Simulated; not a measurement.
Relaxing SnAu

Level of theory: DFT r2SCAN, scalar-relativistic, plane waves, PAW. Cutoff 500 eV, Γ-centred k mesh, Gaussian smearing, no spin polarisation in the final step.

The start puts SnAu on the caesium chloride structure type (Pm-3m, No. 221), with Sn in place of Cs, Au in place of Cl, at a guessed volume.

```
CELL_PARAMETERS angstrom
3.60189 0.00000 0.00000
0.00000 3.60189 0.00000
0.00000 0.00000 3.60189
ATOMIC_POSITIONS crystal
Sn 0.00000 0.00000 0.00000
Au 0.50000 0.50000 0.50000
```

Cell and atoms relax at zero pressure; the relaxation can't lower the symmetry of the start. After a coarse first stage the cell is made exact in the group found at 0.06 Å.

The zero of energy is the elements' standard structures at the same level; no fitted shifts are applied.

(1) Which crystal results?

(2) What are its volume, energy, density and gap?

Answers

(1) It keeps Pm-3m (No. 221). The result has the caesium chloride structure. Conventional cell: a = 3.523 Å. Sn has 8 Au at 3.05 Å and 6 Sn at 3.52 Å; Au has 8 Sn at 3.05 Å and 6 Au at 3.52 Å.

```
Sn Au
1.0
     3.52347    0.00000    0.00000
     0.00000    3.52347    0.00000
     0.00000    0.00000    3.52347
Sn Au
1 1
Direct
  0.00000 0.00000 0.00000
  0.50000 0.50000 0.50000
```

(2) The volume per atom is 21.87 Å³ and the density is 11.98 g/cm³. The energy over the elements is 0.09 eV/atom and the gap on the 16×16×16 mesh is 0 eV (a metal).

The final run used a 16×16×16 mesh on its 2-atom cell and 0.10 eV smearing. The k mesh leaves about 4 meV/atom of noise in metals. Spin–orbit coupling is left out. Symmetry constrained the relaxation, so the result can be a saddle point.

Cost: 3 runs of about 1.7 core-minutes in all, on Arm Neoverse V2 (shared hosts).